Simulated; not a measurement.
Method: DFT PBE, scalar-relativistic, plane waves, PAW. All cells share a 420 eV cutoff and Γ-centred k meshes spaced at most about 0.3 Å⁻¹ (about 0.25 or finer for metals, 2π included). No spin polarisation.

Temperature and zero-point effects are left out.

Two forms of Al3Ru4 were relaxed alike.

A.

```
Al Ru
1.0
     2.83049    0.00000    0.00000
    -1.41525    2.45128    0.00000
     0.00000    0.00000   14.15981
Al Ru
3 4
Direct
  0.00000 0.00000 0.21753
  0.00000 0.00000 0.78247
  0.00000 0.00000 0.50000
  0.33333 0.66667 0.35809
  0.66667 0.33333 0.64191
  0.66667 0.33333 0.92645
  0.33333 0.66667 0.07355
```

B.

```
Al Ru
1.0
     2.10781    1.21694    6.24368
    -2.10781    1.21694    6.24368
     0.00000   -2.43389    6.24368
Al Ru
3 4
Direct
  0.42484 0.42484 0.42484
  0.57516 0.57516 0.57516
  0.00000 0.00000 0.00000
  0.71716 0.71716 0.71716
  0.28284 0.28284 0.28284
  0.14053 0.14053 0.14053
  0.85947 0.85947 0.85947
```

Question: Which form is favoured at zero pressure, and by what margin per atom?

Answer: B is lower, by 103 meV/atom. A has space group P-3m1 (No. 164), 14.0 Å³/atom and no gap on its mesh; B has Al and Ru ordered on bcc sites, space group R-3m (No. 166), 13.7 Å³/atom and no gap. Counting all near atoms (those within 1.25 times the shortest distance at each site; a plus sign parts nearer from farther groups; a slash parts the counts of unlike sites), A has Al 12, Ru 12 and B has Al 14/8+6, Ru 8+6. In A, around Al on a site of symmetry 3m lie 6 Ru at 2.58–2.61 Å and 6 Al at 2.83 Å; Al on a site of symmetry -3m has 6 Ru at 2.59 Å and 6 Al at 2.83 Å; Ru on its first site is surrounded by 6 Al at 2.58–2.59 Å and 6 Ru at 2.83 Å; 1 more site not described. In B, around Al on a site of symmetry 3m lie 7 Ru at 2.55–2.66 Å, 4 Al at 2.82–2.98 Å and 3 Ru at 3.09 Å; Al on a site of symmetry -3m is surrounded by 8 Ru at 2.61–2.63 Å and 6 Al at 2.98 Å; around Ru on its first site lie 7 Al at 2.55–2.66 Å, 1 Ru at 2.67 Å and 6 Ru at 2.96–3.08 Å; 1 more site not described. Both come from invented guesses. The lowest form computed isn't among them: it has Al and Ru ordered on bcc sites, space group I4/mmm (No. 139), 13.6 Å³/atom and lies 83 meV/atom below the best shown.

Cells relaxed within their symmetry can be saddle points. Some types were kept out of the candidates beforehand, so the set may lack a known form.
